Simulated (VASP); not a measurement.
# Al2O (Fd-3m) in VASP: single point with r2SCAN

Aim: the single point of Al2O with r2SCAN.

All numbers are computed with VASP 6.6.1; they aren't measurements. Logs are shortened: lines on timing, memory, paths and dates and some standing lists are left out, and cuts for length are marked.

## (1) The crystal as given

Symmetry: Fd-3m, No. 227, cubic system. Conventional cell: a = 6.489 Å, b = 6.489 Å, c = 6.489 Å, α = 90.00°, β = 90.00°, γ = 90.00°. Al (site symmetry -3m) has 6 Al at 2.29 Å as nearest neighbours. O (site symmetry -43m) is surrounded by 12 Al at 2.69 Å and 4 O at 2.81 Å.

The cell was built by a generator and needn't be a form met in nature.

## (2) Single point, r2SCAN

Input file POSCAR:

```
Al2O
1.0
    0.0000000000      3.2444210000      3.2444210000
    3.2444210000      0.0000000000      3.2444210000
    3.2444210000      3.2444210000      0.0000000000
Al O
4 2
Direct
    0.6250000000      0.6250000000      0.6250000000
    0.1250000000      0.6250000000      0.6250000000
    0.6250000000      0.6250000000      0.1250000000
    0.6250000000      0.1250000000      0.6250000000
    0.0000000000      0.0000000000      0.0000000000
    0.2500000000      0.2500000000      0.2500000000
```

Input file INCAR.step1:

```
SYSTEM = Al2O
  PREC = Accurate
  ENCUT = 520
  ISMEAR = 0
  SIGMA = 0.0215
  LREAL = .FALSE.
  LASPH = .TRUE.
  NELM = 80
  NBANDS = 21
  GGA = PE
  ALGO = Normal
  EDIFF = 1E-4
  LWAVE = .TRUE.
  LCHARG = .FALSE.
```

Input file INCAR.step2:

```
SYSTEM = Al2O
  PREC = Accurate
  ENCUT = 520
  EDIFF = 1E-6
  ISMEAR = 0
  SIGMA = 0.0215
  LREAL = .FALSE.
  LASPH = .TRUE.
  NELM = 80
  ALGO = Normal
  ISIF = 2
  LWAVE = .FALSE.
  LCHARG = .FALSE.
  METAGGA = R2SCAN
  LMIXTAU = .TRUE.
  NBANDS = 21
  ISTART = 1
```

Input file KPOINTS:

```
regular mesh
0
G
  7 7 7
  0 0 0
```

Potentials or basis: VASP PAW PBE potentials, release 64 (Al, O).

On the command line:

```
$ cat potpaw_PBE.64/Al/POTCAR potpaw_PBE.64/O/POTCAR > POTCAR
$ cp INCAR.step1 INCAR
$ mpirun -np 1 vasp_std > vasp.out
$ cp INCAR.step2 INCAR
$ mpirun -np 1 vasp_std > vasp.out
```

OUTCAR:

```text
SYSTEM = Al2O
   PREC = Accurate
   ENCUT = 520
   EDIFF = 1E-6
   ISMEAR = 0
   LREAL = .FALSE.
   LASPH = .TRUE.
   NELM = 80
   ISIF = 2
   METAGGA = R2SCAN
   ISTART = 1

 ion  position               nearest neighbor table
   1  0.625  0.625  0.625-   2 2.29   3 2.29   4 2.29   3 2.29   4 2.29   2 2.29
   2  0.125  0.625  0.625-   1 2.29   3 2.29   4 2.29   1 2.29   3 2.29   4 2.29
   3  0.625  0.625  0.125-   1 2.29   1 2.29   2 2.29   4 2.29   4 2.29   2 2.29
   4  0.625  0.125  0.625-   1 2.29   3 2.29   1 2.29   2 2.29   3 2.29   2 2.29
   5  0.000  0.000  0.000-
   6  0.250  0.250  0.250-

  LATTYP: Found a face centered cubic cell.
 ALAT       =     6.4888420000

  Lattice vectors:

 A1 = (   0.0000000000,   3.2444210000,   3.2444210000)
 A2 = (   3.2444210000,   0.0000000000,   3.2444210000)
 A3 = (   3.2444210000,   3.2444210000,   0.0000000000)

Analysis of symmetry for initial positions (statically):
=====================================================================
 Subroutine PRICEL returns:
 Original cell was already a primitive cell.

 Routine SETGRP: Setting up the symmetry group for a
 face centered cubic supercell.

 Subroutine GETGRP returns: Found 48 space group operations
 (whereof 24 operations were pure point group operations)
 out of a pool of 48 trial point group operations.

The static configuration has the point symmetry T_d .
 The point group associated with its full space group is O_h .

Analysis of symmetry for dynamics (positions and initial velocities):
=====================================================================
 Subroutine PRICEL returns:
 Original cell was already a primitive cell.

 Routine SETGRP: Setting up the symmetry group for a
 face centered cubic supercell.

 Subroutine GETGRP returns: Found 48 space group operations
 (whereof 24 operations were pure point group operations)
 out of a pool of 48 trial point group operations.

The dynamic configuration has the point symmetry T_d .
 The point group associated with its full space group is O_h .

 Subroutine INISYM returns: Found 48 space group operations
 (whereof 24 operations are pure point group operations),
 and found     1 'primitive' translations

----------------------------------------------------------------------------------------

                                     Primitive cell

  volume of cell :      68.3033

  direct lattice vectors                    reciprocal lattice vectors
     0.000000000  3.244421000  3.244421000    -0.154110703  0.154110703  0.154110703
     3.244421000  0.000000000  3.244421000     0.154110703 -0.154110703  0.154110703
     3.244421000  3.244421000  0.000000000     0.154110703  0.154110703 -0.154110703

  length of vectors
     4.588304180  4.588304180  4.588304180     0.266927567  0.266927567  0.266927567

  position of ions in fractional coordinates (direct lattice)
     0.625000000  0.625000000  0.625000000
     0.125000000  0.625000000  0.625000000
     0.625000000  0.625000000  0.125000000
     0.625000000  0.125000000  0.625000000
     0.000000000  0.000000000  0.000000000
     0.250000000  0.250000000  0.250000000

  ion indices of the primitive-cell ions
   primitive index   ion index
                 1           1
                 2           2
                 3           3
                 4           4
                 5           5
                 6           6

----------------------------------------------------------------------------------------

 KPOINTS: regular mesh

Automatic generation of k-mesh.
 Grid dimensions read from file:
 generate k-points for:    7    7    7

 Generating k-lattice:

  Cartesian coordinates                     Fractional coordinates (reciprocal lattice)
    -0.022015815  0.022015815  0.022015815     0.142857143  0.000000000  0.000000000
     0.022015815 -0.022015815  0.022015815     0.000000000  0.142857143  0.000000000
     0.022015815  0.022015815 -0.022015815     0.000000000  0.000000000  0.142857143

  Length of vectors
     0.038132510  0.038132510  0.038132510

  Shift w.r.t. Gamma in fractional coordinates (k-lattice)
     0.000000000  0.000000000  0.000000000

 Subroutine IBZKPT returns following result:
 ===========================================

 Found     20 irreducible k-points:

 Following reciprocal coordinates:
            Coordinates               Weight
  0.000000  0.000000  0.000000      1.000000
  0.142857  0.000000  0.000000      8.000000
  0.285714  0.000000  0.000000      8.000000
  0.428571  0.000000  0.000000      8.000000
  0.142857  0.142857  0.000000      6.000000
  0.285714  0.142857  0.000000     24.000000
[... 12 lines left out ...]
 -0.428571  0.428571  0.142857     24.000000
 -0.285714  0.428571  0.142857     24.000000
   k-points           NKPTS =     20   k-points in BZ     NKDIM =     20   number of bands    NBANDS=     21
   number of dos      NEDOS =    301   number of ions     NIONS =      6
   total plane-waves  NPLWV =  46656
   dimension x,y,z NGX =    36 NGY =   36 NGZ =   36
   dimension x,y,z NGXF=    72 NGYF=   72 NGZF=   72
   ions per type =               4   2
   NGX,Y,Z   is equivalent  to a cutoff of  13.04, 13.04, 13.04 a.u.
   NGXF,Y,Z  is equivalent  to a cutoff of  26.09, 26.09, 26.09 a.u.
 SYSTEM =  Al2O
   PREC   = accura    normal or accurate (medium, high low for compatibility)
   ISTART =      1    job   : 0-new  1-cont  2-samecut
   ICHARG =      0    charge: 1-file 2-atom 10-const
   ISPIN  =      1    spin polarized calculation?
   LNONCOLLINEAR =      F non collinear calculations
   LSORBIT =      F    spin-orbit coupling
   LASPH  =      T    aspherical Exc in radial PAW
   ENCUT  =  520.0 eV  38.22 Ry    6.18 a.u.   8.53  8.53  8.53*2*pi/ulx,y,z
   NELM   =     80;   NELMIN=  2; NELMDL=  0     # of ELM steps
   EDIFF  = 0.1E-05   stopping-criterion for ELM
   LREAL  =      F    real-space projection
   EDIFFG = 0.1E-04   stopping-criterion for IOM
   NSW    =      0    number of steps for IOM
   IBRION =     -1    ionic relax: 0-MD 1-quasi-New 2-CG
   NFREE  =      0    steps in history (QN), initial steepest desc. (CG)
   ISIF   =      2    stress and relaxation
   ISYM   =      2    0-nonsym 1-usesym 2-fastsym
   POTIM  = 0.5000    time-step for ionic-motion
   TEBEG  =    0.0;   TEEND  =   0.0 temperature during run
   PSTRESS=    0.0 pullay stress
   NELECT =      24.0000    total number of electrons
   NUPDOWN=      -1.0000    fix difference up-down
   EMIN   =  10.00;   EMAX   =-10.00  energy-range for DOS
   EFERMI =   0.00;   METHOD = LEGACY
   ISMEAR =     0;   SIGMA  =   0.02  broadening in eV -4-tet -1-fermi 0-gaus
   EFERMI_NEDOS =   21; number of points for ismear=-14 and -15
   IALGO  =     38    algorithm
   IMIX   =      4    mixing-type and parameters
     AMIX     =   0.40;   BMIX     =  1.00
     AMIX_MAG =   1.60;   BMIX_MAG =  1.00
  volume/ion in A,a.u.               =      11.38        76.82
  Fermi-wavevector in a.u.,A,eV,Ry     =   1.155220  2.183049 18.157428  1.334533
  Thomas-Fermi vector in A             =   2.291850
   LORBIT       =      0    0 simple, 1 ext, 2 COOP (PROOUT), +10 PAW based schemes
   METAGGA = R2SCAN    functional components
   LHFCALC =     F    Hartree Fock is set to
   AEXX    =    0.0000 exact exchange contribution
   IVDW    =     0    specifies the selected vdW correction
   LEPSILON=     F    determine dielectric tensor
   LRPA    =     F    only Hartree local field effects (RPA)
 non-spin polarized calculation
 Gauss-broadening in eV      SIGMA  =   0.02
  energy-cutoff  :      520.00
  volume of cell :       68.30
 maximum number of plane-waves:      1865
 NGX is ok and might be reduce to    36
   NGX = 17   NGY = 17   NGZ = 17

 number of electron      23.9999994 magnetization

 Free energy of the ion-electron system (eV)
  ---------------------------------------------------
  ext. energy  EPLUGINS =         0.00000000
  ---------------------------------------------------
  free energy    TOTEN  =       -31.94829101 eV

  energy without entropy =      -31.94753930  energy(sigma->0) =      -31.94791515

 E-fermi :   8.6815     XC(G=0): -11.7437

 val. band max:        8.6679285820   @ k =   0.1429   0.1429   0.0000
 cond. band min:       8.6985058091   @ k =  -0.4286   0.4286   0.1429
 fundamental gap:      0.0305772271
 Fermi energy:         8.6815411247

 k-point     1 :       0.0000    0.0000    0.0000
  band No.  band energies     occupation
      1     -11.1025      2.00000
      2      -9.6558      2.00000
      3      -2.1243      2.00000
      4       2.9576      2.00000
      5       3.8526      2.00000
      6       3.8526      2.00000
[... 13 lines left out ...]
     20      18.2320      0.00000
     21      18.2320      0.00000

 k-point     2 :       0.1429    0.0000    0.0000
  band No.  band energies     occupation
      1     -11.0341      2.00000
      2      -9.7023      2.00000
      3      -2.1709      2.00000
      4       2.4833      2.00000
      5       3.3206      2.00000
      6       3.5252      2.00000
[... 13 lines left out ...]
     20      17.7331      0.00000
     21      18.2289      0.00000

 k-point     3 :       0.2857    0.0000    0.0000
  band No.  band energies     occupation
      1     -10.8579      2.00000
      2      -9.8262      2.00000
      3      -2.2956      2.00000
      4       1.5380      2.00000
      5       3.2480      2.00000
      6       3.2480      2.00000
[... 13 lines left out ...]
     20      16.7746      0.00000
     21      17.6035      0.00000
[... 361 lines left out ...]
 k-point    19 :      -0.4286    0.4286    0.1429
  band No.  band energies     occupation
      1     -10.4353      2.00000
      2     -10.1622      2.00000
      3      -1.6854      2.00000
      4      -0.6856      2.00000
      5       2.2931      2.00000
      6       2.3009      2.00000
[... 13 lines left out ...]
     20      15.6015      0.00000
     21      18.1810      0.00000

 k-point    20 :      -0.2857    0.4286    0.1429
  band No.  band energies     occupation
      1     -10.3863      2.00000
      2     -10.2052      2.00000
      3      -1.7095      2.00000
      4      -0.8528      2.00000
      5       2.4916      2.00000
      6       3.0034      2.00000
[... 13 lines left out ...]
     20      16.0395      0.00000
     21      17.8297      0.00000

------------------------ aborting loop because EDIFF is reached ----------------------------------------

  FORCE on cell =-STRESS in cart. coord.  units (eV):
  Direction    XX          YY          ZZ          XY          YZ          ZX
  --------------------------------------------------------------------------------------
  -------------------------------------------------------------------------------------
  Total       19.4097607     19.4097607     19.4097607      0.0000000      0.0000000      0.0000000
  in kB      455.2910954    455.2910954    455.2910954      0.0000000      0.0000000      0.0000000
  external PRESSURE =     455.2910954 kB  Pullay stress =       0.0000000 kB

 VOLUME and BASIS-vectors are now :
 -----------------------------------------------------------------------------
  energy-cutoff  :      520.00
  volume of cell :       68.30
      direct lattice vectors                 reciprocal lattice vectors
     0.000000000  3.244421000  3.244421000    -0.154110703  0.154110703  0.154110703
     3.244421000  0.000000000  3.244421000     0.154110703 -0.154110703  0.154110703
     3.244421000  3.244421000  0.000000000     0.154110703  0.154110703 -0.154110703

 POSITION                                       TOTAL-FORCE (eV/Angst)
 -----------------------------------------------------------------------------------
      4.05553      4.05553      4.05553         0.000000     -0.000000     -0.000000
      4.05553      2.43332      2.43332         0.000000     -0.000000     -0.000000
      2.43332      2.43332      4.05553         0.000000     -0.000000     -0.000000
      2.43332      4.05553      2.43332         0.000000     -0.000000     -0.000000
      0.00000      0.00000      0.00000        -0.000000     -0.000000     -0.000000
      1.62221      1.62221      1.62221         0.000000      0.000000      0.000000
 -----------------------------------------------------------------------------------
    total drift:                               -0.000000     -0.000000     -0.000000

  FREE ENERGIE OF THE ION-ELECTRON SYSTEM (eV)
  ---------------------------------------------------
  free  energy   TOTEN  =       -31.9482910061 eV

  energy  without entropy=      -31.9475392968  energy(sigma->0) =      -31.94791515
```

Run time: 74 s. Hardware: 1 thread of Intel Xeon Platinum 8488C (Sapphire Rapids), shared host; peak memory 0.21 GiB.

What came out:

```yaml
Free_energy: -31.9483 eV
Pressure: 45.5 GPa
Band_gap_on_the_k_mesh: none (metal or under the smearing width)
```

Levels at points of the mesh, in eV from the Fermi level:
| k point | band 8 | band 9 | band 10 | band 11 | band 12 | band 13 | band 14 | band 15 | band 16 | band 17 |
| --- | --- | --- | --- | --- | --- | --- | --- | --- | --- | --- |
| (0.00, 0.00, 0.00) | -4.56 | -4.56 | -4.56 | -0.43 | -0.43 | -0.43 | 1.69 | 1.69 | 1.77 | 1.77 |

Caveat: the pressure on the cell as given is tens of GPa; the PAW data sets were made with another functional, which shifts forces and pressure a little.
